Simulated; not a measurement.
# The false plateau in GW convergence: TiO2 (P2_1/c)

Aim: vary empty bands and screening cutoff apart and together in G0W0 on TiO2 (P2_1/c).

Calculated with an electronic-structure code; G0W0 on LDA, plane waves, PAW; PAW set soft_1.

## (1) Set-up

Symmetry: P2_1/c, No. 14, monoclinic system. Conventional cell: a = 4.813 Å, b = 4.872 Å, c = 5.041 Å, α = 90.00°, β = 99.86°, γ = 90.00°. Ti has 7 O at 1.88 to 2.20 Å nearest. O has 4 Ti at 2.00 to 2.20 Å nearest. O has 3 Ti at 1.88 to 2.03 Å nearest. Farther neighbours and most contacts between anions are not listed.

The cell and positions are those that the Materials Project relaxed with its own functionals (PBE, PBE+U or r2SCAN), kept fixed. This is not the form that TiO2 usually takes at ambient conditions.

## (2) 93 empty bands, screening to 50 eV

G0W0 replaces the xc potential by the self-energy, built once from these orbitals. Only a window of levels is corrected, while the sums run over the empty bands that the input names. This step takes PAW set soft_1 files.

input.yaml reads:

```yaml
crystal:
  lattice:
    - [4.8126997814, 0.0, 0.0]
    - [0.0, 4.87188446, 0.0]
    - [-0.8628854487, 0.0, 4.9665942755]
  atoms:
    - { symbol: Ti, position: [0.27743526, 0.44719164, 0.71314827] }
    - { symbol: Ti, position: [0.72256474, 0.94719164, 0.78685173] }
    - { symbol: Ti, position: [0.72256474, 0.55280836, 0.28685173] }
    - { symbol: Ti, position: [0.27743526, 0.05280836, 0.21314827] }
    - { symbol: O, position: [0.44536099, 0.74236826, 0.96677186] }
    - { symbol: O, position: [0.55463901, 0.24236826, 0.53322814] }
    - { symbol: O, position: [0.55463901, 0.25763174, 0.03322814] }
    - { symbol: O, position: [0.44536099, 0.75763174, 0.46677186] }
    - { symbol: O, position: [0.06383822, 0.32303448, 0.35155674] }
    - { symbol: O, position: [0.93616178, 0.82303448, 0.14844326] }
    - { symbol: O, position: [0.93616178, 0.67696552, 0.64844326] }
    - { symbol: O, position: [0.06383822, 0.17696552, 0.85155674] }
kpoints:
  mp_grid: { grid: [2, 2, 2] }
hamiltonian:
  xc: lda
  pseudopotentials: { kind: paw, paw: { folder: soft_1 }, xc_functional: pbe }
scf:
  occupations: { method: fixed }
gw:
  n_empty_bands: 93
  ecut_chi: 50
  qp_bands: [v4, c4]
  qp_kpoints: band_edges
  screening: { model: contour_deformation }
```

Started as:

```bash
dft run input.yaml --threads 2 --pin off --max-ram 92160MiB --backend cuda --events-out ev --progress --plain --runs-dir out --devices 1 --max-vram 13GiB
```

Numbers of over 12 decimals in the logs are rounded to 6 here.

What it wrote:

```text
GPUs: using 1 of 1 available (devices: 1).
Engine: dft, x86_64-unknown-linux-gnu
Pseudopotentials: kind: paw
Pseudopotential: Ti, paw, valence charge 12, recommended cutoff 420 eV (normal), soft_1/Ti.paw
Pseudopotential: O, paw, valence charge 6, recommended cutoff 420 eV (normal), soft_1/O.paw
Functional definition: SPW92
  exchange = slater_x
  correlation = pw_c
device memory: the entry about to start is reckoned to put 1.7 GiB on a device that reports 43.3 GiB free (of which the cap on the GPU budget leaves the run 13.0 GiB)
GPU FFT provider: cuFFT
GPU libraries: cuBLAS 13.8.2, cuFFT 12.4.0, cuSOLVER 12.3.4
Crystal: 12 atoms, lattice volume = 116.451 Å³
Basis set: ecut = 420 eV, 2283 PW (Γ)
Bands: 60, of which v1, the nominal top of the filled ones, is band 48 counted from 1 (47 counted from 0)
Symmetry: 4 space group operations
Space group: P21/c (ITA 14), of the structure as read, at distance tolerance 4.9e-5 Å
k-points: 8
Non-local potential: Ti, projectors of the file, l = 0: 3, l = 1: 2, l = 2: 3, l = 3: 1
Non-local potential: O, projectors of the file, l = 0: 2, l = 1: 2, l = 2: 1
PAW form: soft (Blöchl's): semilocal exchange-correlation on the pseudo side does not see the compensation charge
PAW frozen core: Ti, regenerated for the run's functional, and the local potential with it (the file was generated under x = pbe(κ = 0.804, μ = 0.219515), c = pbe(β = 0.066725))
PAW frozen core: O, regenerated for the run's functional, and the local potential with it (the file was generated under x = pbe(κ = 0.804, μ = 0.219515), c = pbe(β = 0.066725))
PAW one-centre angular grid: Ti, 590 points (default); XC on 64 Gauss nodes
PAW one-centre angular grid: O, 110 points (default); XC on 64 Gauss nodes
Initial density: superposition of atomic densities (chi_scale 0.1, normalization cell, long waves kept (reshape's long-wave potential 0.02 eV rms))
Initial wavefunctions: pseudopotential atomic-orbital guess
GPU buffer pool allocated for 46656 grid points (all kernels)
GPU transforms: local potential and band sums: pruned to the plane-wave sphere, on 36×36×36
Functional: x = slater, c = lda
SCF iter   1: F=—  HF=-14261.187107 eV  |F-HF|=—  |Δ(HF+E_count)|=         —  Δρ=5.13e-2  dr2=2.76e0  ethr=3.10e-3  ⟨swp⟩=3.5  Hψ=1400  notcnv=0  defer=46
preconditioner: auto → Resta (q_TF=auto, 2.642 Å⁻¹)  ε∞=8.8  [insulator: Δε(μ)=2.172 eV  Ē_g=9.838 eV  n_scr=30 (ndim 8)  ℏωp=27.5 eV  f_vac=0.000  ε∞_Penn≈8.8]
SCF iter   2: F=—  HF=-14261.006188 eV  |F-HF|=—  |Δ(HF+E_count)|=   1.81e-1  Δρ=3.10e-2  dr2=9.69e-1  ethr=2.87e-3  ⟨swp⟩=2.0  Hψ=581  notcnv=0  defer=67
SCF iter   3: F=—  HF=-14260.935726 eV  |F-HF|=—  |Δ(HF+E_count)|=   7.05e-2  Δρ=2.56e-2  dr2=7.94e-1  ethr=1.01e-3  ⟨swp⟩=2.0  Hψ=660  notcnv=0  defer=68
SCF iter   4: F=—  HF=-14260.787078 eV  |F-HF|=—  |Δ(HF+E_count)|=   1.49e-1  Δρ=4.84e-3  dr2=2.86e-2  ethr=8.27e-4  ⟨swp⟩=2.1  Hψ=697  notcnv=0  defer=60
SCF iter   5: F=—  HF=-14260.788637 eV  |F-HF|=—  |Δ(HF+E_count)|=   1.56e-3  Δρ=1.76e-3  dr2=3.84e-3  ethr=2.98e-5  ⟨swp⟩=2.9  Hψ=689  notcnv=0  defer=80
SCF iter   6: F=—  HF=-14260.788718 eV  |F-HF|=—  |Δ(HF+E_count)|=   8.15e-5  Δρ=9.65e-4  dr2=1.03e-3  ethr=4.00e-6  ⟨swp⟩=2.0  Hψ=704  notcnv=0  defer=80
SCF iter   7: F=—  HF=-14260.788568 eV  |F-HF|=—  |Δ(HF+E_count)|=   1.50e-4  Δρ=3.06e-4  dr2=9.09e-5  ethr=1.07e-6  ⟨swp⟩=2.0  Hψ=635  notcnv=0  defer=49
SCF iter   8: F=—  HF=-14260.788567 eV  |F-HF|=—  |Δ(HF+E_count)|=   6.49e-7  Δρ=4.52e-5  dr2=2.71e-6  ethr=9.47e-8  ⟨swp⟩=2.0  Hψ=672  notcnv=0  defer=45
SCF iter   9: F=—  HF=-14260.788567 eV  |F-HF|=—  |Δ(HF+E_count)|=   9.01e-8  Δρ=1.41e-5  dr2=2.29e-7  ethr=2.82e-9  ⟨swp⟩=2.8  Hψ=796  notcnv=0  defer=45
SCF iter  10: F=-14260.788567 eV  HF=-14260.788567 eV  |F-HF|=1.90e-9  |Δ(HF+E_count)|=   2.54e-8  Δρ=3.14e-6  dr2=1.26e-8  ethr=1.04e-10  ⟨swp⟩=9.4  Hψ=1493  notcnv=0
[...]
k-point 2: bands = [... 44 lower, 8.8575, 8.8575, 9.4315, 9.4315, 12.5581, 12.5581, 12.9204, 12.9204, ... 8 higher]
  k-point 7: bands = [... 44 lower, 8.6091, 8.6091, 8.8761, 8.8761, 12.2740, 12.2740, 12.6294, 12.6294, ... 8 higher]
--- G₀W₀: contour deformation, 6 samples at zero and on the imaginary axis and 1 off it, 8 q-points, 93 empty bands' worth ---
  eigenvalues of the whole cell's RPA ε∞ on this k-mesh (on a slab, of 1 + 4πα/V) = 7.2474, 8.3125, 8.3180; static W/v taken at q = 0 is 0.125588
  bands read: the sum over 141 bands ends inside a degenerate multiplet in 6 slots, whose members it reads at an even weight; the widest, k=1: bands 141 to 142 (counted from 1) at 1/2 each
  gw.qp_kpoints: band_edges: 8 of 8 stored k-points solved, in 1 pass; an edge of the gap read off the rows below is read off those points alone
  `?` marks the rows in doubt; gw_qp.tsv's column doubts and the gw_qp event give each row's grounds
    ik  band        ε_KS         Σx   Σc(E_QP)       V_xc       Z   E_QP_lin       E_QP  E_QP is
     0    45      9.1349   -25.6124     4.6846   -21.3142  0.7278     9.5187     9.5213  root
     0    46      9.2435   -25.7520     4.5774   -21.6246  0.7292     9.6901     9.6934  root
     0    47      9.7987   -25.8478     4.9694   -21.2059  0.7222    10.1243    10.1262  root
     0    48      9.8028   -26.4827     4.9543   -21.9103  0.7337    10.1823    10.1847  root
     0    49     12.1628   -13.1165    -7.0351   -22.2213  0.7229    14.3944    14.2326  root ?
     0    50     12.2652   -13.3606    -6.4358   -21.7786  0.7282    14.3782    14.2475  root ?
     0    51     12.6416   -13.3192    -7.3564   -22.7333  0.7107    14.8729    14.6993  root ?
     0    52     12.7515   -13.7742    -7.1577   -22.9758  0.7088    14.9630    14.7954  root ?
     1    45      8.7151   -25.2637     4.8864   -20.7095  0.7181     9.0451     9.0474  root
     1    46      8.7151   -25.2637     4.8864   -20.7095  0.7181     9.0451     9.0474  root
     1    47      9.3900   -25.9045     4.9155   -21.3254  0.7277     9.7243     9.7263  root
     1    48      9.3900   -25.9045     4.9155   -21.3254  0.7277     9.7243     9.7263  root
     1    49     12.3760   -13.4793    -7.0418   -22.5762  0.7170    14.5953    14.4310  root ?
     1    50     12.3760   -13.4793    -7.0418   -22.5762  0.7170    14.5953    14.4310  root ?
     1    51     12.5926   -14.1962    -6.3077   -22.4709  0.7207    14.6912    14.5596  root ?
     1    52     12.5926   -14.1962    -6.3077   -22.4709  0.7207    14.6912    14.5596  root ?
     2    45      8.8575   -25.4033     4.6874   -21.1186  0.7196     9.2571     9.2602  root
     2    46      8.8575   -25.4033     4.6874   -21.1186  0.7196     9.2571     9.2602  root
     2    47      9.4315   -26.2607     4.9673   -21.6661  0.7288     9.8018     9.8042  root
     2    48      9.4315   -26.2607     4.9673   -21.6661  0.7288     9.8018     9.8042  root
     2    49     12.5581   -13.4740    -6.9018   -22.3835  0.7162    14.7172    14.5659  root ?
     2    50     12.5581   -13.4740    -6.9018   -22.3835  0.7162    14.7172    14.5659  root ?
     2    51     12.9204   -13.9997    -6.9899   -23.0271  0.7121    15.1191    14.9576  root ?
     2    52     12.9204   -13.9997    -6.9899   -23.0271  0.7121    15.1191    14.9576  root ?
     3    45      8.6781   -25.2361     5.0371   -20.4746  0.7123     8.9520     8.9537  root
     3    46      8.6781   -25.2361     5.0371   -20.4746  0.7123     8.9520     8.9537  root
[...]
3    49     12.4077   -13.6469    -6.8187   -22.5074  0.7200    14.6080    14.4494  root ?
     3    50     12.4077   -13.6469    -6.8187   -22.5074  0.7200    14.6080    14.4494  root ?
[...]
6    48      9.0528   -25.7193     4.8878   -21.1848  0.7225     9.4037     9.4061  root
[...]
6    52     12.6927   -14.5249    -5.9418   -22.3659  0.7195    14.7104    14.5919  root ?
     7    45      8.6091   -25.5117     4.8643   -20.9771  0.7247     8.9368     8.9389  root
     7    46      8.6091   -25.5117     4.8643   -20.9771  0.7247     8.9368     8.9389  root
     7    47      8.8761   -25.6588     4.9169   -21.0762  0.7234     9.2083     9.2104  root
     7    48      8.8761   -25.6588     4.9169   -21.0762  0.7234     9.2083     9.2104  root
     7    49     12.2740   -13.5400    -6.3653   -21.8673  0.7258    14.3668    14.2360  root ?
     7    50     12.2740   -13.5400    -6.3653   -21.8673  0.7258    14.3668    14.2360  root ?
     7    51     12.6294   -13.7190    -6.8781   -22.6343  0.7169    14.8243    14.6666  root ?
     7    52     12.6294   -13.7190    -6.8781   -22.6343  0.7169    14.8243    14.6666  root ?
[key lines of the parts left out:]
SCF converged after 10 iterations
Free energy (F): -14260.788567 eV
Fermi energy:    9.802757 eV
```

Wall time 9.1 s (1 × NVIDIA H100 80GB HBM3 (shared by 6 runs) with 2 threads of AMD EPYC 7R13 (Zen 3), shared host); peak memory 1.1 GiB.

In the SCF lines HF is the Harris–Foulkes energy and dr2 the Hartree energy of the density residual, in eV; the loop may stop once dr2 is under the threshold and the program's other checks hold. Hψ counts applications of the Hamiltonian.

This step gave:

```
bands summed                                 : 141
RPA ε∞ on this mesh (eigenvalues)            : 7.247, 8.312, 8.318
plane waves in the screening matrix          : 91
q-points in the mesh                         : 8
G0W0 gap on the mesh                         : 3.812 eV
k of the valence top                         : 0, 0, 0
k of the conduction bottom                   : -0.5, 0, 0
starting gap on the mesh                     : 2.206 eV
Z at the valence top                         : 0.7337
Z at the conduction bottom                   : 0.7298
least direct G0W0 gap on the computed points : 3.943 eV
```

The gap on the mesh goes from 2.21 eV to 3.81 eV, a correction of +1.61 eV. The program marks an edge row as in doubt. Between the two edge states, bare exchange in place of the xc potential would open the gap by 13.00 eV, and correlation takes back 11.40 eV.

## (3) 485 empty bands, screening to 50 eV

input.yaml, as its differences from that of step 2:

```diff
@@ -26,3 +26,3 @@
 gw:
-  n_empty_bands: 93
+  n_empty_bands: 485
   ecut_chi: 50
```

What it wrote:

```text
GPUs: using 1 of 1 available (devices: 1).
[...]
GPU FFT provider: cuFFT
GPU libraries: cuBLAS 13.8.2, cuFFT 12.4.0, cuSOLVER 12.3.4
Crystal: 12 atoms, lattice volume = 116.451 Å³
Basis set: ecut = 420 eV, 2283 PW (Γ)
Bands: 60, of which v1, the nominal top of the filled ones, is band 48 counted from 1 (47 counted from 0)
Symmetry: 4 space group operations
[...]
k-points: 8
[...]
1    46      8.7151   -25.2637     4.6223   -20.7095  0.7195     8.7832     8.7834  root
[...]
7    49     12.2740   -13.5400    -6.6787   -21.8673  0.7273    13.9965    13.9226  root
     7    50     12.2740   -13.5400    -6.6787   -21.8673  0.7273    13.9965    13.9226  root
     7    51     12.6294   -13.7190    -7.1851   -22.6343  0.7185    14.4520    14.3596  root
     7    52     12.6294   -13.7190    -7.1851   -22.6343  0.7185    14.4520    14.3596  root
[key lines of the parts left out:]
SCF converged after 10 iterations
Free energy (F): -14260.788567 eV
Fermi energy:    9.802757 eV
```

Wall time 15 s (1 × NVIDIA H100 80GB HBM3 (shared by 6 runs) with 2 threads); peak memory 1.3 GiB; 22 s of CPU time.

Numbers from this step:

| Quantity | Value |
| --- | --- |
| bands summed | 533 |
| RPA ε∞ on this mesh (eigenvalues) | 7.268, 8.337, 8.344 |
| plane waves in the screening matrix | 91 |
| G0W0 gap on the mesh | 3.775 eV |
| k of the valence top | 0, 0, 0 |
| k of the conduction bottom | -0.5, 0, 0 |
| starting gap on the mesh | 2.206 eV |
| least direct G0W0 gap on the computed points | 3.891 eV |

Against the run with 2×2×2 mesh, 93 empty bands, screening to 50 eV, PAW set soft_1 files, the gap moves by −0.04 eV.

## (4) 264 empty bands, screening to 100 eV

Another rung: the empty bands reach about as high as the screening cutoff, so the two stay in balance.

input.yaml, as its differences from that of step 3:

```diff
@@ -26,4 +26,4 @@
 gw:
-  n_empty_bands: 485
-  ecut_chi: 50
+  n_empty_bands: 264
+  ecut_chi: 100
   qp_bands: [v4, c4]
```

What it wrote:

```text
GPUs: using 1 of 1 available (devices: 1).
[...]
GPU FFT provider: cuFFT
GPU libraries: cuBLAS 13.8.2, cuFFT 12.4.0, cuSOLVER 12.3.4
Crystal: 12 atoms, lattice volume = 116.451 Å³
Basis set: ecut = 420 eV, 2283 PW (Γ)
Bands: 60, of which v1, the nominal top of the filled ones, is band 48 counted from 1 (47 counted from 0)
Symmetry: 4 space group operations
[...]
k-points: 8
[...]
0    52     12.7515   -13.7742    -7.6035   -22.9758  0.7021    14.4347    14.3496  root
[...]
7    49     12.2740   -13.5400    -6.7936   -21.8673  0.7194    13.8709    13.8077  root
     7    50     12.2740   -13.5400    -6.7936   -21.8673  0.7194    13.8709    13.8077  root
     7    51     12.6294   -13.7190    -7.3164   -22.6343  0.7104    14.3058    14.2282  root
     7    52     12.6294   -13.7190    -7.3164   -22.6343  0.7104    14.3058    14.2282  root
[key lines of the parts left out:]
SCF converged after 10 iterations
Free energy (F): -14260.788567 eV
Fermi energy:    9.802757 eV
```

Wall time 9.8 s (1 × NVIDIA H100 80GB HBM3 (shared by 6 runs) with 2 threads); peak memory 1.2 GiB.

The G0W0 gap on the mesh is 3.637 eV.

## (5) 1374 empty bands, screening to 100 eV

input.yaml, as its differences from that of step 4:

```diff
@@ -26,3 +26,3 @@
 gw:
-  n_empty_bands: 264
+  n_empty_bands: 1374
   ecut_chi: 100
```

What it wrote:

```text
GPUs: using 1 of 1 available (devices: 1).
[...]
GPU FFT provider: cuFFT
GPU libraries: cuBLAS 13.8.2, cuFFT 12.4.0, cuSOLVER 12.3.4
Crystal: 12 atoms, lattice volume = 116.451 Å³
Basis set: ecut = 420 eV, 2283 PW (Γ)
Bands: 60, of which v1, the nominal top of the filled ones, is band 48 counted from 1 (47 counted from 0)
Symmetry: 4 space group operations
[...]
k-points: 8
[...]
0    52     12.7515   -13.7742    -7.8128   -22.9758  0.7021    14.2002    14.1403  root
[...]
7    49     12.2740   -13.5400    -7.0021   -21.8673  0.7193    13.6429    13.5993  root
     7    50     12.2740   -13.5400    -7.0021   -21.8673  0.7193    13.6429    13.5993  root
     7    51     12.6294   -13.7190    -7.5263   -22.6343  0.7104    14.0721    14.0184  root
     7    52     12.6294   -13.7190    -7.5263   -22.6343  0.7104    14.0721    14.0184  root
[key lines of the parts left out:]
SCF converged after 10 iterations
Free energy (F): -14260.788567 eV
Fermi energy:    9.802757 eV
```

Run time: 66 s. Hardware: 1 × NVIDIA H100 80GB HBM3 (shared by 6 runs) with 2 threads; peak memory 2.3 GiB.

The G0W0 gap on the mesh is 3.613 eV.

## (6) 93 empty bands, screening to 150 eV

input.yaml, as its differences from that of step 5:

```diff
@@ -26,4 +26,4 @@
 gw:
-  n_empty_bands: 1374
-  ecut_chi: 100
+  n_empty_bands: 93
+  ecut_chi: 150
   qp_bands: [v4, c4]
```

What it wrote:

```text
GPUs: using 1 of 1 available (devices: 1).
[...]
GPU FFT provider: cuFFT
GPU libraries: cuBLAS 13.8.2, cuFFT 12.4.0, cuSOLVER 12.3.4
Crystal: 12 atoms, lattice volume = 116.451 Å³
Basis set: ecut = 420 eV, 2283 PW (Γ)
Bands: 60, of which v1, the nominal top of the filled ones, is band 48 counted from 1 (47 counted from 0)
Symmetry: 4 space group operations
[...]
k-points: 8
[...]
7    48      8.8761   -25.6588     5.0333   -21.0762  0.7113     9.3228     9.3268  root
     7    49     12.2740   -13.5400    -6.3981   -21.8673  0.7155    14.3322    14.2033  root ?
     7    50     12.2740   -13.5400    -6.3981   -21.8673  0.7155    14.3322    14.2033  root ?
     7    51     12.6294   -13.7190    -6.9264   -22.6343  0.7063    14.7698    14.6182  root ?
     7    52     12.6294   -13.7190    -6.9264   -22.6343  0.7063    14.7698    14.6182  root ?
[key lines of the parts left out:]
SCF converged after 10 iterations
Free energy (F): -14260.788567 eV
Fermi energy:    9.802757 eV
```

Run time: 13 s. Hardware: 1 × NVIDIA H100 80GB HBM3 (shared by 6 runs) with 2 threads; peak memory 1.3 GiB; 18 s of CPU time.

The G0W0 gap on the mesh is 3.663 eV.

(Part 1 of 2 ends here.)

[Paths, hosts, dates, memory and timing lines, banners, echoed tables and standing remarks are left out of the program output.]

[Logs are printed without paths, hosts, clocks, repeated set-up lines and the standing remarks that a program may print on its own settings, such as how far it seeks lower states.]

[Runs of the session that timed out or met a known fault of the program may be left out.]

[Cells called generated may have been cut or substituted from an entry of the Crystallography Open Database or the Materials Project.]

[Hosts, paths, dates, database ids (printed as entryN), source tags and the programs' standing remarks are cut or masked in the printed files.]
